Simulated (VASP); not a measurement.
VASP 6.6.1 run: CsH

INCAR

```
LCHARG = .FALSE.
NBANDS = 12
PREC = Accurate
LREAL = .FALSE.
GGA = PE
ISMEAR = -4
NSW = 0
IBRION = -1
EDIFF = 1E-7
NELM = 120
LASPH = .TRUE.
ENCUT = 520
SIGMA = 0.1
LWAVE = .FALSE.
ISIF = 2
```

KPOINTS

```
KPOINTS created by Atomic Simulation Environment
0
Gamma
6 6 6
0 0 0
```

POSCAR

```
Cs H
 1.0000000000000000
     3.7787657201000000    0.0880760037000000    0.0880760037000000
     0.0880760037000000    3.7787657201000000    0.0880760037000000
     0.0880760037000000    0.0880760037000000    3.7787657201000000
 Cs  H
   1   1
Cartesian
  0.0000000000000000  0.0000000000000000  0.0000000000000000
  1.9774588637499997  1.9774588637499997  1.9774588637499997
```

The recommended PBE PAW datasets give the neutral cell 10 valence electrons.

Command

```
mpirun -np 1 vasp_std
```

OSZICAR

```
N       E                     dE             d eps       ncg     rms          rms(c)
DAV:   1     0.410596787221E+02    0.41060E+02   -0.43932E+03   768   0.709E+02
DAV:   2    -0.224404400851E+01   -0.43304E+02   -0.41928E+02   948   0.116E+02
DAV:   3    -0.518166138536E+01   -0.29376E+01   -0.29332E+01   944   0.321E+01
DAV:   4    -0.519962373136E+01   -0.17962E-01   -0.17961E-01   872   0.288E+00
DAV:   5    -0.519968234827E+01   -0.58617E-04   -0.58616E-04   976   0.174E-01    0.354E+00
DAV:   6    -0.456027331964E+01    0.63941E+00   -0.61716E-01   844   0.291E+00    0.146E+00
DAV:   7    -0.442184625858E+01    0.13843E+00   -0.58053E-01   900   0.274E+00    0.581E-01
DAV:   8    -0.443910393870E+01   -0.17258E-01   -0.62851E-02   832   0.991E-01    0.348E-01
DAV:   9    -0.443256703450E+01    0.65369E-02   -0.11560E-02   868   0.410E-01    0.565E-02
DAV:  10    -0.443262992877E+01   -0.62894E-04   -0.14212E-03   876   0.145E-01    0.224E-02
DAV:  11    -0.443263926458E+01   -0.93358E-05   -0.18074E-05   908   0.240E-02    0.109E-02
DAV:  12    -0.443264393867E+01   -0.46741E-05   -0.61006E-06   924   0.110E-02    0.817E-03
DAV:  13    -0.443264389003E+01    0.48637E-07   -0.32857E-06   844   0.659E-03    0.127E-03
DAV:  14    -0.443264396833E+01   -0.78295E-07   -0.14260E-07   908   0.175E-03
   1 F= -.44326440E+01 E0= -.44326440E+01  d E =0.000000E+00
```

From OUTCAR

```
k-points           NKPTS =     32   k-points in BZ     NKDIM =     32   number of bands    NBANDS=     12

   NELECT =      10.0000    total number of electrons

   dimension x,y,z NGX =    28 NGY =   28 NGZ =   28
   dimension x,y,z NGXF=    56 NGYF=   56 NGZF=   56

  energy-cutoff  :      520.00
  volume of cell :       53.87
      direct lattice vectors                 reciprocal lattice vectors
     3.778765720  0.088076004  0.088076004     0.264917963 -0.006034102 -0.006034102
     0.088076004  3.778765720  0.088076004    -0.006034102  0.264917963 -0.006034102
     0.088076004  0.088076004  3.778765720    -0.006034102 -0.006034102  0.264917963

 k-points in reciprocal lattice and weights: KPOINTS created by Atomic Simulation Env
   0.00000000  0.00000000  0.00000000       0.005
   0.16666667 -0.00000000 -0.00000000       0.028
   0.33333333 -0.00000000 -0.00000000       0.028
   0.50000000 -0.00000000  0.00000000       0.014
   0.16666667  0.16666667 -0.00000000       0.028
   0.33333333  0.16666667 -0.00000000       0.056
   0.50000000  0.16666667 -0.00000000       0.056
  -0.33333333  0.16666667  0.00000000       0.056
   ...

 E-fermi :   0.8509

 k-point     1 :       0.0000    0.0000    0.0000
  band No.  band energies     occupation
      1     -20.9783      2.00000
      2      -7.0096      2.00000
      3      -7.0096      2.00000
      4      -6.9718      2.00000
      5      -1.1715      2.00000
      6       4.2014      0.00000
      7       4.2014      0.00000
      8       8.1138      0.00000
      9      10.3107      0.00000
     10      10.3107      0.00000
     11      10.6272      0.00000
     12      11.0587      0.00000

 k-point     2 :       0.1667   -0.0000   -0.0000
  band No.  band energies     occupation
      1     -20.9364      2.00000
      2      -7.4777      2.00000
      3      -6.9691      2.00000
      4      -6.9454      2.00000
      5      -0.7519      2.00000
      6       4.3658      0.00000
      7       4.6777      0.00000
      8       7.5937      0.00000
      9       8.7933      0.00000
     10       9.0076      0.00000
     11      10.4428      0.00000
     12      12.0622      0.00000

 k-point     3 :       0.3333   -0.0000   -0.0000
  band No.  band energies     occupation
      1     -20.8501      2.00000
      2      -8.2742      2.00000
      3      -6.8859      2.00000
      4      -6.8664      2.00000
      5       0.0874      2.00000
      6       4.2196      0.00000
      7       4.7438      0.00000
      8       7.4385      0.00000
      9       7.6206      0.00000
     10       9.0833      0.00000
     11      10.6271      0.00000
     12      11.4592      0.00000

 k-point     4 :       0.5000   -0.0000    0.0000
  band No.  band energies     occupation
      1     -20.8057      2.00000
      2      -8.6196      2.00000
      3      -6.8431      2.00000
      4      -6.8257      2.00000
      5       0.6237      2.00000
      6       3.5204      0.00000
      7       4.9619      0.00000
      8       6.9795      0.00000
      9       7.1240      0.00000
     10      10.6407      0.00000
     11      10.7501      0.00000
     12      11.5690      0.00000

 ...

  Total        0.3232896      0.3232896      0.3232896     -0.0621246     -0.0621246     -0.0621246
  in kB        9.6150102      9.6150102      9.6150102     -1.8476586     -1.8476586     -1.8476586
  external PRESSURE =       9.6150102 kB  Pullay stress =       0.0000000 kB

 POSITION                                       TOTAL-FORCE (eV/Angst)
 -----------------------------------------------------------------------------------
      0.00000      0.00000      0.00000         0.000000      0.000000     -0.000000
      1.97746      1.97746      1.97746        -0.000000     -0.000000      0.000000
 -----------------------------------------------------------------------------------
    total drift:                                0.000000      0.000000      0.000000

  FREE ENERGIE OF THE ION-ELECTRON SYSTEM (eV)
  ---------------------------------------------------
  free  energy   TOTEN  =        -4.4326439683 eV

  energy  without entropy=       -4.4326439683  energy(sigma->0) =       -4.43264397
```

It converged. Results: gap between bands v and c on the k mesh 2.44 eV; least direct gap on the k mesh 2.44 eV; pressure 1.0 GPa. Band v is the last that the valence electrons fill when counted band by band, and c is the next.

On sound settings PBE gives a gap of 2.44 eV on its mesh and a pressure of 1.0 GPa for the intended cell.

The run took about 15 s on one core of a shared host (Intel Xeon Platinum 8488C) and held 0.16 GiB at most.
